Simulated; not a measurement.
An ordered 4-atom cell of ScAlN₂ on the wurtzite lattice (P3m1) was put through the program (plane waves). The geometry is the r2SCAN minimum.

The cell:
```cif
data_structure
_symmetry_space_group_name_H-M 'P 1'
_symmetry_Int_Tables_number 1
_cell_length_a 3.3223
_cell_length_b 3.3223
_cell_length_c 5.1666
_cell_angle_alpha 90.000
_cell_angle_beta 90.000
_cell_angle_gamma 120.000
_cell_volume 49.39
loop_
_atom_site_label
_atom_site_type_symbol
_atom_site_fract_x
_atom_site_fract_y
_atom_site_fract_z
_atom_site_occupancy
Al1 Al 0.33333 0.66667 0.99899 1
Sc1 Sc 0.66667 0.33333 0.48570 1
N1 N 0.33333 0.66667 0.36206 1
N2 N 0.66667 0.33333 0.90325 1
```

The output, standing remarks left out:
```
Pseudopotential: Al, paw, valence charge 3, recommended cutoff 420 eV (normal)
Pseudopotential: Sc, paw, valence charge 11, recommended cutoff 420 eV (normal)
Pseudopotential: N, paw, valence charge 5, recommended cutoff 420 eV (normal)
Functional definition: PBE0
Crystal: 4 atoms, lattice volume = 49.387 Å³
Basis set: ecut = 420 eV, 965 PW (Γ)
Bands: 16, of which v1, the nominal top of the filled ones, is band 12 counted from 1 (11 counted from 0)
Symmetry: 6 space group operations
Space group: P3m1 (ITA 156)
k-points: 24 of 144 (time reversal used)
[warm-up without exact exchange]
SCF 1 stopped early in 3 iterations: F = -3446.983032 eV  dr2 = 2.03e-4
[exact exchange on]
Exchange kernel: α = 0.2500, full range, Wigner–Seitz truncation, v(0) = 12722.2246 eV·Å³, q-mesh 6×6×4
SCF 2 stopped early in 7 iterations: F = -3448.188797 eV  dr2 = 2.77e-6
hybrid outer 1: dexx = +2.473e-2 eV, tail = 3.91e-5 eV
SCF 3 converged in 4 iterations: F = -3448.188781 eV  dr2 = 1.49e-8
hybrid outer 2: dexx = +2.258e-6 eV, tail = 4.76e-8 eV, Δε = 3.09e-3 eV
Free energy (F): -3448.188781 eV
Fermi energy:    6.649476 eV
--- Band table (eV; the first three rows and the last of 24) ---
  k-point 0: bands = […, 2.3783, 5.0075, 5.0075, 6.0510, 6.0510, 6.3072, 11.8397, 14.1603]
  k-point 1: bands = […, 2.5316, 4.9761, 4.9761, 5.6852, 6.0567, 6.0567, 12.5654, 14.3465]
  k-point 2: bands = […, 2.7413, 4.9449, 4.9449, 5.0834, 6.0621, 6.0621, 13.5722, 14.5448]
  k-point 23: bands = […, 1.8652, 2.7320, 4.2557, 5.2309, 5.8020, 6.6495, 11.8944, 13.5148]
--- G₀W₀: contour deformation, 6 samples at zero and on the imaginary axis and 2 off it, 144 q-points, 270 empty bands' worth ---
    ik  band        ε_KS         Σx   Σc(E_QP)       V_xc       Z   E_QP_lin       E_QP  E_QP is
     0    11      6.0510   -20.8209     2.5434   -18.2216  0.7972     5.9950     5.9950  root
     0    12      6.3072   -21.1347     2.5725   -18.6496  0.7919     6.3946     6.3946  root
     0    13     11.8397    -8.4512    -3.6947   -12.1773  0.8370    11.8712    11.8712  root
     0    14     14.1603    -9.8876    -5.9688   -16.3318  0.7927    14.6383    14.6358  root
     2    11      6.0621   -20.7632     2.5162   -18.2112  0.7970     6.0263     6.0263  root
     2    12      6.0621   -20.7632     2.5162   -18.2112  0.7970     6.0263     6.0263  root
     2    13     13.5722    -9.0704    -3.8863   -13.0437  0.8258    13.6592    13.6592  root
     2    14     14.5448   -10.3584    -6.1308   -16.9867  0.7852    15.0453    15.0424  root
     3    11      5.8850   -20.8192     2.5629   -18.2278  0.7955     5.8566     5.8566  root
     3    12      6.3386   -21.1584     2.5854   -18.6544  0.7922     6.4199     6.4200  root
     3    13     13.1870    -9.0164    -3.9734   -13.0648  0.8257    13.2620    13.2620  root
     3    14     13.5293    -9.1917    -5.2810   -14.8146  0.8081    13.8723    13.8712  root
     4    11      5.9830   -20.9193     2.5578   -18.3589  0.7951     5.9803     5.9803  root
     4    12      6.0975   -20.8913     2.6063   -18.3340  0.7928     6.1464     6.1465  root
     4    13     13.4438    -8.7254    -4.3431   -13.2060  0.8222    13.5815    13.5813  root
     4    14     13.9455    -9.8111    -5.1411   -15.2699  0.8027    14.2642    14.2632  root
     7    11      5.9179   -21.2686     2.5869   -18.8110  0.7900     6.0470     6.0471  root
     7    12      6.3016   -20.9546     2.6125   -18.3889  0.7932     6.3483     6.3483  root
     7    13     12.5525    -8.5723    -4.7912   -13.5979  0.8194    12.7874    12.7870  root
     7    14     14.2086    -8.1420    -4.2433   -12.4538  0.8216    14.2771    14.2771  root
     8    11      6.1132   -21.3918     2.6060   -18.8896  0.7916     6.2170     6.2171  root
     8    12      6.1903   -20.8828     2.6059   -18.3291  0.7932     6.2425     6.2425  root
     8    13     12.7910    -8.4996    -4.7611   -13.4789  0.8196    13.0097    13.0093  root
     8    14     14.0691    -8.5285    -4.5127   -13.1598  0.8143    14.1879    14.1877  root
     9    11      6.1487   -20.8637     2.6312   -18.2811  0.7936     6.1973     6.1973  root
     9    12      6.1733   -21.4140     2.6165   -18.8943  0.7922     6.2699     6.2700  root
     9    13     12.7820    -8.3467    -4.6393   -13.1403  0.8200    12.9365    12.9363  root
     9    14     13.8819    -7.9745    -4.7091   -12.8607  0.8190    14.0592    14.0588  root
    10    11      6.0082   -21.3090     2.6106   -18.8091  0.7910     6.1189     6.1190  root
    10    12      6.2556   -21.0052     2.6039   -18.4699  0.7930     6.3242     6.3243  root
    10    13     12.4166    -7.9839    -4.5888   -12.7192  0.8242    12.5633    12.5631  root
    10    14     14.2365    -8.3913    -4.6438   -13.2064  0.8160    14.4081    14.4078  root
    11    11      6.0777   -21.3619     2.5715   -18.9456  0.7902     6.2326     6.2329  root
    11    12      6.3175   -20.8244     2.6550   -18.1765  0.7946     6.3245     6.3245  root
    11    13     12.3995    -8.0617    -4.6610   -12.8665  0.8219    12.5434    12.5433  root
    11    14     13.6718    -8.4752    -4.3417   -12.9700  0.8227    13.8249    13.8247  root
  […]
```

The points are ik 0 = (0, 0, 0) (Γ), ik 2 = (0, 0, -1/2), ik 3 = (0, 1/6, 0), ik 4 = (0, 1/6, 1/4), ik 7 = (0, 1/3, 0), ik 8 = (0, 1/3, 1/4), ik 9 = (0, 1/3, -1/2), ik 10 = (0, 1/3, -1/4), ik 11 = (0, -1/2, 0), ik 12 = (0, -1/2, 1/4), ik 13 = (0, -1/2, -1/2), ik 14 = (1/6, 1/6, 0); band 12 is the last filled one.

Task: Write the input file that gave this output.

Result:
```yaml
crystal:
  # lattice and atoms as above
kpoints:
  mp_grid: { grid: [6, 6, 4] }
hamiltonian:
  xc: pbe0
scf:
  occupations: { method: fixed }
gw:
  n_empty_bands: 270
  ecut_chi: 180
  qp_bands: [v2, c2]
  qp_kpoints: band_edges
  screening: { model: contour_deformation }
```
The exchange loop shows exact exchange. The quasiparticle table needs the gw block. This is the file that was run; thresholds and some counts can't be read off the log exactly.

It took 29 s on 1 × NVIDIA H100 80GB HBM3 with 2 threads of AMD EPYC 7R13 Processor (Zen 3), on a shared host, load about 1.9 per core; peak host memory 2.1 GiB.

All values are calculated for a non-magnetic cell, which may be hypothetical.
